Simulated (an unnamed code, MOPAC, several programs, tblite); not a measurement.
# LuScN₂ (ordering on rocksalt) from semi-empirical methods to plane-wave DFT

LuScN₂ as one 4-atom ordering (P4/mmm) on the rocksalt lattice, relaxed with r2SCAN in the unnamed code, was computed with several methods. Space group P4/mmm (No. 123), tetragonal; conventional cell a = 3.273 Å, c = 4.619 Å, 12.37 Å³ an atom. Around Sc lie 6 N at 2.31 Å; around N lie 2 Sc at 2.31 Å and 4 Lu at 2.31 Å; around Lu lie 6 N at 2.31 Å; around N lie 2 Lu at 2.31 Å and 4 Sc at 2.31 Å. Values at 0 K without nuclear motion; spin polarisation is off, and the phase may be a hypothetical one.

```
CELL_PARAMETERS angstrom
3.27260 0.00000 0.00000
0.00000 3.27260 0.00000
0.00000 0.00000 4.61882
ATOMIC_POSITIONS crystal
Sc 0.00000 0.00000 0.00000
N 0.00000 0.00000 0.50000
Lu 0.50000 0.50000 0.50000
N 0.50000 0.50000 0.00000
```

Gaps and times are for a single point on this cell; volume and bulk modulus come from each method's own relaxation or energy curve at fixed shape, which is too stiff where a cell has free coordinates or axes. Times are rough, from shared hosts (Arm Neoverse V1), and each method has its own mesh and cell size. A double dagger marks a value from a curve with shape and coordinates held. PM7 (MOPAC), GFN1-xTB (tblite) treat a cluster of cells at its zone centre, which samples few k points: where these miss a band edge, the gap comes out too large for that reason alone. Gaps from k meshes are read at a limited set of points (mesh, symmetry points, PBE's band edges), so each method's own least gap may be somewhat smaller. xTB and the PM methods were fitted mostly to molecules, and can miss a solid's gap by electronvolts. d marks a direct gap, i an indirect one (no mark: not told apart), a dash a value that wasn't computed or didn't pass its checks.

```json
{"method": "light PBE (260 eV and a coarse mesh)", "kind": "light plane-wave", "gap (eV)": "overlap 0.05", "own volume (Å³/atom)": "–", "bulk modulus (GPa)": "–", "atoms computed": "4", "processor time": "1.4 s"}
{"method": "PBE", "kind": "semilocal", "gap (eV)": "overlap 0.21", "own volume (Å³/atom)": "12.52", "bulk modulus (GPa)": "181‡", "atoms computed": "4", "processor time": "6.3 s"}
{"method": "GFN1-xTB (tblite)", "kind": "tight binding", "gap (eV)": "0.01", "own volume (Å³/atom)": "–", "bulk modulus (GPa)": "–", "atoms computed": "72", "processor time": "–"}
{"method": "r2SCAN", "kind": "semilocal", "gap (eV)": "0.11 d", "own volume (Å³/atom)": "12.37", "bulk modulus (GPa)": "195‡", "atoms computed": "4", "processor time": "15 s"}
{"method": "PM7 (MOPAC)", "kind": "semi-empirical", "gap (eV)": "3.24", "own volume (Å³/atom)": "–", "bulk modulus (GPa)": "–", "atoms computed": "72", "processor time": "–"}
```

Against r2SCAN (0.11 eV) and with closed or daggered gaps left aside, the nearest gap at the points sampled is that of GFN1-xTB (tblite) (-0.10 eV) and the farthest that of PM7 (MOPAC) (+3.13 eV). r2SCAN is only a yardstick of convenience: semilocal gaps usually lie below measured ones, which GLLB-SC and hybrids aim to mend.

Runs without a result: GFN2-xTB (tblite) (single point), PBE/single zeta (GPAW) (single point).

With PBE the bands overlap or touch, or nearly. Semilocal functionals can close a real gap, so this doesn't show a metal; small gaps of other methods may in turn close between the points read or with spin-orbit coupling, and the solid may be a semimetal.

Spin-orbit coupling is left out.
